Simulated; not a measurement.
HfSn3Se8 (C2/m)

These are results of an electronic-structure code, DFT PBE, scalar-relativistic, plane waves, PAW, not measurements.

Settings: cutoff 420 eV, Γ-centred mesh 10×10×4 on the computed 12-atom cell, Gaussian smearing of 0.01 eV; no spin polarisation.

The structure is relaxed at this level of theory with its symmetry kept, and needn't be the ground state of this composition.

Space group C2/m (No. 12), monoclinic, a = 15.687 Å, b = 3.841 Å, c = 13.413 Å, β = 116.3°. Around Hf lie 6 Se at 2.70–2.73 Å; Sn on a site of symmetry m has 6 Se at 2.73–2.79 Å; around Sn on a site of symmetry 2/m lie 6 Se at 2.74–2.76 Å; Se on its first site is surrounded by 2 Sn at 2.73 Å and 1 Hf at 2.73 Å; around Se on its second site lie 2 Hf at 2.70 Å and 1 Sn at 2.79 Å; Se on its third site is surrounded by 3 Sn at 2.73–2.76 Å; 1 more site not described.

- Volume per atom: 30.19 Å³
- Formation energy from the elements' standard states (uncorrected): -0.564 eV/atom
- Kohn–Sham band gap: 0.07 eV
- Orbital (Löwdin) character of the top 1 eV of the valence band: Se 4p 95 %
- Orbital (Löwdin) character of the lowest 1 eV of the conduction band: Se 4p 47 %, Sn 5s 29 %, Hf 5d 17 %

Spin-orbit coupling is left out, which matters for the bands of heavy elements. The cell holds layers, chains or molecules and no dispersion correction was added, so their binding is poorly described.

The cell was found from a structure generator's guess, not taken from experiment. Kohn–Sham gaps at this level usually fall short of measured ones. Löwdin shares on free-atom orbitals overweight diffuse shells in the empty bands.

Wall-clock times with 12 atoms in the input, where recorded: PBE cell relaxation, 5.6 min; PBE single point, 7.1 min. They ran on 4 threads of Intel Xeon at 2.5 GHz (Skylake/Cascade Lake). Launch command: `dft run input.yaml --threads 4 --pin off --max-ram 8192MiB --backend cpu --events-out ev --progress --plain --runs-dir out`. This isn't a like-for-like benchmark. The hosts were shared, so the times are rough. The program was a development build.
